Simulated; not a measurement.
# TiO (zincblende structure)

The computed numbers are results of PBE+U (U_eff = 3 eV on Ti 3d), scalar-relativistic (collinear spin) in a plane-wave PAW code at 420 eV, 10×10×10 k-mesh, Gaussian smearing of 0.05 eV. The datasets are the program's generated set soft_2.

```yaml
crystal:
  lattice:
    - [0.00000, 2.40357, 2.40357]
    - [2.40357, 0.00000, 2.40357]
    - [2.40357, 2.40357, 0.00000]
  atoms:
    - { symbol: Ti, position: [0.00000, 0.00000, 0.00000] }
    - { symbol: O, position: [0.25000, 0.25000, 0.25000] }
```

This is a trial structure; measured cells of the compound in the Crystallography Open Database are in space groups C2/m, P-6m2.

Magnetic state: ferromagnetic, site spin moments Ti 1.10 μB.

The cell is relaxed to zero pressure at this level.

The electronic state has lower symmetry than the lattice and leaves a non-hydrostatic stress of up to 0.6 GPa in this cell.

Path: Γ–X–U | K–Γ–L–W–X, with Γ = (0.000, 0.000, 0.000), X = (-0.500, -0.500, 0.000), U = (-0.375, -0.375, 0.250), K = (-0.375, 0.000, 0.375), L = (0.000, 0.000, 0.500), W = (-0.500, -0.250, 0.250) in reciprocal vectors of the calculation's cell.

Q: Is it a metal or an insulator, and if it has a gap, where are the band edges on this path?

A: A metal: bands cross the Fermi level.

Bands as a text map, energy in eV from the Fermi level (dashes), each leg drawn with the same width, + spin up, o spin down, # both:
```
  4.86 |       ++++      +o              o           +++
  4.57 |     o                        ooo +             
  4.29 |oo    +             oooooo                      
  4.00 |ooooo            ooooooooooooo   + oooooooo     
  3.71 |  ooo       ooooo   o    oo oo   oo        oo   
  3.43 |    ooo oooo      +o       o  ###o           oo 
  3.14 |     #ooooooooooooo           ooo oooo        oo
  2.86 |##+  o  oooo      o +#####+  #   o    ooooooooo 
  2.57 |  o+o       oooooo+#o     o##     o        oo   
  2.29 |++ o+o           + + +++++         o oooooo     
  2.00 |  + #+ooooo   +++   ++   +++++##############oooo
  1.71 |ooo+  +++++###oooo  +oooooo##o              ++++
  1.43 |   o+    +++++++++##o       o#####+++++         
  1.14 |   o+++++         o        o      o    +++++++++
  0.86 |++  o +++++      o  o +++    ++++++#++++++++++++
  0.57 |  ++ o     ++++++   ++   ++++       o           
  0.29 |  o   ooooooooooo+++      o          ooooooooooo
  0.00 |----+----------------o--------------------------
 -0.29 |   +               +     o +++                  
 -0.57 | o   +            + + o o     ++++              
 -0.86 |o                      o                        
 -1.14 |  +   +          +        +       +             
 -1.43 |       ++++++++++    +             +      ++++++
 -1.71 |                 ++      +   +++++++++++++      
 -2.00 |++              +  ++++++++++        +          
 -2.29 |+ ++  ++++++++++      +++             ++++++++++
 -2.57 |    ++                                          
 -2.86 |                                                
        Γ      X      UK       Γ       L       W       X
```

With a Hubbard U or exact exchange the result depends on the state in which the open shell ends, and a lower one can't be excluded. The order of the orbitals lowers the symmetry, along an axis that is one of several equivalent ones. Site moments are of spin, integrated over atomic spheres. The moments were started parallel, and the real magnetic order may be another.

Time and hardware: the run behind this (2 atoms in its input, 2 SCF iterations) took 27 s of wall time on 2 threads of Arm Neoverse V1, with a peak memory of 0.41 GiB. Launch command: `dft run input.yaml --threads 2 --pin off --max-ram 2662MiB --backend cpu --events-out ev --progress --plain --runs-dir out`. The host was shared with other jobs. The program was a development build.
